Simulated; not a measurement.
Single run: K$_{2}$PdCl$_{4}$

Input:

```yaml
crystal:
  lattice:
    - [7.27551, 0.0, 0.0]
    - [0.0, 7.27551, 0.0]
    - [0.0, 0.0, 4.231364]
  atoms:
    - { symbol: Cl, position: [0.23323, 0.23323, 0.0] }
    - { symbol: Cl, position: [0.76677, 0.23323, 0.0] }
    - { symbol: Cl, position: [0.76677, 0.76677, 0.0] }
    - { symbol: Cl, position: [0.23323, 0.76677, 0.0] }
    - { symbol: Pd, position: [0.0, 0.0, 0.0] }
    - { symbol: K, position: [0.5, 0.0, 0.5] }
    - { symbol: K, position: [0.0, 0.5, 0.5] }
  symmetry: { detect: false }
kpoints:
  mp_grid: { grid: [3, 3, 4], shift: [0, 0, 0] }
magnetization:
  spin_polarized: false
scf:
  occupations: { method: fermi_dirac }
hamiltonian:
  pseudopotentials: { kind: paw }
  xc: pbesol
  hubbard: { sites: [{ species: Pd, l: d, u_eff: 2.0 }], double_counting: amf }
basis:
  ecutwfc: 420
output:
  forces: true
  stress: true
  eigenvalues: true
```

The command:

```bash
dft run input.yaml --threads 1 --pin off --max-ram 2560MiB --backend cpu --events-out ev --progress --plain --runs-dir out
```

Origin of the cell: a known structure type with other elements, at an estimated volume, so it need not be a known compound.

The smearing width isn't typed, so it takes its default of 0.1 eV.

Output (shortened):

```
Cl: projections on atomic orbitals take those of the free atom [Ne] 3s2 3p5, of charge +0.00 (hamiltonian.pseudopotentials.projection_atoms); the dataset's partial waves leave at most 2.1e-7 […]
Pd: projections on atomic orbitals take those of the free atom [Ar 3d10] 4s2 4p6 4d10, of charge +0.00 (hamiltonian.pseudopotentials.projection_atoms); the dataset's partial waves leave at mo […]
K: projections on atomic orbitals take those of the free atom [Ne] 3s2 3p6 4s1, of charge +0.00 (hamiltonian.pseudopotentials.projection_atoms); the dataset's partial waves leave at most 2.3e […]
Pseudopotentials: kind: paw
Pseudopotential: Cl, paw, valence charge 7, recommended cutoff 420 eV (normal), Cl.paw
Pseudopotential: Pd, paw, valence charge 18, recommended cutoff 420 eV (normal), Pd.paw
Pseudopotential: K, paw, valence charge 9, recommended cutoff 420 eV (normal), K.paw
Functional definition: PBEsol
  exchange = pbesol_x
  correlation = pbesol_c
Crystal: 7 atoms, lattice volume = 223.979 Å³
Basis set: ecut = 420 eV, 4335 PW (Γ), exchange–correlation on 100×100×60 points (8 copies of the dense FFT grid, shifted against one another)
Bands: 39, of which v1, the nominal top of the filled ones, is band 32 counted from 1 (31 counted from 0)
Symmetry: 1 space group operations
[… 10 lines left out …]
Initial density: superposition of atomic densities (chi_scale 0.1, normalization cell, long waves of neutral atoms under a Hubbard term (reshape's long-wave potential 0.02 eV rms, cloud 3.05 Å wide))
Functional: x = pbesol(κ = 0.804, μ = 0.123457), c = pbesol(β = 0.046)
SCF iter   1: F=—  HF=-14195.523719 eV  Δρ=6.44e-2  dr2=1.23e1
SCF iter   2: F=—  HF=-14192.605387 eV  Δρ=3.04e-2  dr2=2.54e0  defer=9
SCF iter   3: F=—  HF=-14191.946586 eV  Δρ=1.75e-2  dr2=9.96e-1  defer=32
SCF iter   4: F=—  HF=-14191.667704 eV  Δρ=4.73e-3  dr2=9.50e-2  defer=32
SCF iter   5: F=—  HF=-14191.640338 eV  Δρ=1.75e-3  dr2=1.39e-2  defer=33
SCF iter   6: F=—  HF=-14191.642692 eV  Δρ=3.47e-4  dr2=7.39e-4  defer=32
SCF iter   7: F=—  HF=-14191.644260 eV  Δρ=1.39e-4  dr2=8.48e-5  defer=32
SCF iter   8: F=—  HF=-14191.644172 eV  Δρ=3.53e-5  dr2=4.48e-6  defer=32
SCF iter   9: F=—  HF=-14191.644184 eV  Δρ=1.04e-5  dr2=2.69e-7  defer=32
SCF iter  10: F=-14191.644184 eV  HF=-14191.644184 eV  Δρ=2.97e-6  dr2=2.28e-8
SCF 1 converged in 10 iterations: F = -14191.644184 eV  dr2 = 2.28e-8
SCF converged after 10 iterations
Free energy (F): -14191.644184 eV
Harris-Foulkes:  -14191.644184 eV  (|F-HF|=4.65e-8)
Internal energy: -14191.643974 eV  (E = F + TS)
E sigma→0 (E₀):  -14191.644079 eV
Entropy (-TS):   -0.000211 eV (-0.030 meV/atom)
Fermi energy:    2.494843 eV
--- Per-component energies (eV) ---
  E_band       = -772.224700
  E_kinetic    = 1656.890021
  E_local      = -6799.713786  (includes V_loc(G=0)·N_el)
  E_nonlocal   = 362.642186
  E_hartree    = 2702.027925
  E_xc         = -854.510746
  E_vxc        = -1018.510653  (∫ρ·V_xc dr)
  E_hubbard    = -0.379381  (on-site DFT+U / exact-exchange correction)
  E_vhub       = -0.758752  (the Hubbard potential's part of the band-sum identity)
  E_paw        = -7775.243413  (= ΣΔE_a)
  E_vpaw       = -376.831940  (= ΣTr[D̂ρ^β])
  E_aug_tail   = 0.000579  (compensation charges beyond the density's cutoff)
  E_ewald      = -3484.189382
  E_core_change = 0.832023  (= ΣΔE_core)
  E_smearing   = -0.000211  (= −TS)
  Σ components = -14191.644184   (vs F -14191.644184, Δ=0.00e0)
DFT+U double counting: amf (around mean field; hamiltonian.hubbard.double_counting)
--- Forces (eV/Å), atoms counted from 1 ---
  atom   1  Cl    -0.634138    -0.634134    -0.000000
  atom   2  Cl     0.634151    -0.634151     0.000000
  atom   3  Cl     0.634151     0.634151     0.000000
  atom   4  Cl    -0.634138     0.634134    -0.000000
  atom   5  Pd    -0.000025    -0.000000     0.000000
  atom   6  K     -0.000013     0.000000     0.000000
  atom   7  K      0.000012    -0.000000    -0.000000
  max |Σ_I F_I| component: 5.05e-7 eV/Å
--- Stress (GPa, compression-positive) ---
       -4.003720       0.000000      -0.000000
        0.000000      -4.003718       0.000000
       -0.000000      -0.000000      -1.078488
  P = ⅓ Tr σ = -3.0286 GPa (-30.286 kbar)
Occupation matrices written to <dir>
```

It ran for 21 s of wall time on 1 CPU thread(s) of a shared host, from the program's own first density.
